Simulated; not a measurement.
LaLuO3: rattling a relaxed structure

It was reached by relaxing an invented guess, and it needn't be the stable form of this composition.

Computed with an electronic-structure code, DFT PBE, scalar-relativistic, plane waves, PAW. Cutoff 420 eV; k points 6×6×6 on the computed 10-atom cell (Γ-centred); Gaussian smearing, width 0.02 eV; no spin polarisation.

The cell below (10 atoms, space group R-3 (No. 148)) is relaxed within its symmetry.

```xyz
10
Lattice="2.9615 1.7098 5.1988 -2.9615 1.7098 5.1988 0.0000 -3.4196 5.1988" Properties=species:S:1:pos:R:3 pbc="T T T"
La    0.0000    0.0000    2.0739
La    0.0000    0.0000   13.5226
Lu    0.0000    0.0000    5.4861
Lu    0.0000    0.0000   10.1104
O    -0.7510    1.8625    6.4409
O    -1.9885    0.2808    9.1556
O     1.2374    1.5817    9.1556
O    -1.2374   -1.5817    6.4409
O     1.9885   -0.2808    6.4409
O     0.7510   -1.8625    9.1556
```

For the test it was strained at random (σ = 1.5 % a component), the atoms were moved at random (σ = 0.15 Å), and all was relaxed again on a coarse 4×4×4 mesh (in the run’s order of axes) with 0.10 eV smearing, with no symmetry imposed.

Problem. What happens?

Solution. It returns, within 1 meV/atom of the unmoved cell on that mesh and with the same symmetry when read at 0.1 Å (P-1 at 0.01 Å, so small strains and shifts remain). So it is stable against the distortions that fit this cell and that this random move excites. Modes that don't fit the cell aren't tested.

Wall time of the runs with 10 atoms in the input, where recorded: PBE single point, 16 s; PBE cell relaxation (2 runs), 3.3 to 5.2 min each. They ran on one thread of Intel Xeon at 2.7 GHz. Launch command: `dft run input.yaml --threads 1 --pin off --max-ram 2560MiB --backend cpu --events-out ev --progress --plain --runs-dir out`. The times give a sense of scale, and aren't a controlled comparison. The hosts were shared with other jobs. The program was a development build.
